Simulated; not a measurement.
Computed with DFT PBE, scalar-relativistic, plane waves, PAW. All cells share a 420 eV cutoff and Γ-centred k meshes spaced at most about 0.3 Å⁻¹ (about 0.25 or finer for metals, 2π included). No spin polarisation.

Temperature and zero-point effects are left out.

Two relaxed structures of Ge6Pd:

A. Space group P-31m (No. 162), trigonal, a = 5.146 Å, c = 6.052 Å. Ge is surrounded by 1 Pd at 2.56 Å and 9 Ge at 2.87–3.10 Å; around Pd lie 6 Ge at 2.56 Å.

B. Space group P-3m1 (No. 164), trigonal, a = 4.188 Å, c = 10.608 Å. Around Ge on its first site lie 3 Pd at 2.52 Å, 1 Ge at 2.53 Å and 3 Ge at 2.82 Å; around Ge on its second site lie 4 Ge at 2.53–2.54 Å; around Ge on its third site lie 4 Ge at 2.51–2.54 Å; Pd is surrounded by 6 Ge at 2.52 Å.

Question: Which would you expect to be lower, and how large is the difference?

Answer: B is lower, by 178 meV/atom. A has space group P-31m (No. 162), 19.8 Å³/atom and no gap on its mesh; B has space group P-3m1 (No. 164), 23.0 Å³/atom and no gap. B holds Ge–Ge nets (shortest 2.51 Å); in A the shortest Ge–Ge distance is 2.87 Å, near bonding range too. The lower one is the more open, so pressure narrows the difference. Both come from invented guesses.

Cells relaxed within their symmetry can be saddle points.
